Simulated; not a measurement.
## Structure optimisation: strontium, bcc

Level of theory: DFT, PBEsol, plane waves (420 eV) with PAW, scalar-relativistic. The PAW files were generated under PBE, with cores re-solved for the functional.

k-point mesh 9×9×9, Fermi-Dirac smearing 0.1 eV, no spin polarisation. Cell and atoms relax.

Starting structure:

```yaml
crystal:
  lattice:
    - [-2.4147147952, 2.4147147952, 2.4147147952]
    - [2.4147147952, -2.4147147952, 2.4147147952]
    - [2.4147147952, 2.4147147952, -2.4147147952]
  atoms:
    - { symbol: Sr, position: [0.0, 0.0, 0.0] }
hamiltonian:
  xc: pbesol
  pseudopotentials:
    kind: paw
    paw:
      Sr: "pseudopotentials/Sr.paw"
basis:
  ecutwfc: 420
  fft_grid_basis: typed
kpoints:
  mp_grid: { grid: [9, 9, 9], shift: [0, 0, 0] }
magnetization:
  spin_polarized: false
scf:
  occupations: { method: fermi_dirac, width: 0.1 }
relax:
  max_steps: 60
  f_tol: 0.01
  cell: {}
```

What cell does the relaxation end in?

Im-3m with a = 4.682 Å; 51.33 Å³ per atom against 56.32 at the start (-8.9 %).

How much energy does the relaxation gain?

16.1 meV per atom.

Path of the relaxation (the plane waves are chosen anew near the end, which can shift the energy a little):

```tsv
step	E − E(final) (meV/atom)	V (Å³/atom)	P (GPa)	max force (eV/Å)
0	16.11	56.319	-0.96	0.000
1	8.35	54.845	-0.72	0.000
2	0.06	50.880	0.10	0.000
3	-0.06	51.329	-0.01	0.000
4	0.00	51.329	-0.01	0.000
```

The PBEsol relaxation behind this took 2.5 s (wall time) on 2 threads of Arm Neoverse V1. The command was `dft run input.yaml --threads 2 --pin off --max-ram 5120MiB --backend cpu --events-out ev --progress --plain --runs-dir out`. The host was shared with other jobs. The program was a development build.
